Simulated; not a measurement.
# In2GaAs3: balancing the decomposition

The calculation used DFT PBE, scalar-relativistic, plane waves, PAW. Settings: cutoff 420 eV, Γ-centred meshes spaced at most about 0.3 Å⁻¹, and about 0.25 Å⁻¹ or finer for metals (2π included), Gaussian smearing. No spin polarisation.

The zero of energy is the elements' standard structures at the same level; no fitted shifts are applied.

These are static total energies at zero pressure. The reference form of As is held partly by dispersion forces, which this level lacks.

A trial structure of In2GaAs3 (reached from: In and Ga ordered on wurtzite sites; relaxed: space group P3m1 (No. 156), a = 4.261 Å, c = 21.095 Å) has a formation energy of -0.245 eV/atom. At its composition the lowest mixture among the elements and 6 reference phases computed alike (others may be missing) consists of these:

| phase | source | ΔE_f (eV/atom) |
| --- | --- | --- |
| GaAs (F-43m) | COD | -0.352 |
| InAs (F-43m) | Materials Project | -0.244 |

Problem. Write the balanced decomposition and find its energy per atom, per formula unit and per mole of formula units.

Solution. Balancing In, Ga and As gives In2GaAs3 → GaAs + 2 InAs. The left side holds 6 atoms, and the products take 2/6 (GaAs) and 4/6 (InAs) of them. The mixture therefore lies at 2/6 × (-0.352) + 4/6 × (-0.244) = -0.280 eV/atom. The reaction energy is -0.280 − (-0.245) = -0.035 eV/atom. Times 6 atoms that is -0.210 eV per In2GaAs3, and times 96.485 it is -20 kJ per mole of In2GaAs3. Decomposition is downhill, so the trial structure is unstable against this mixture.
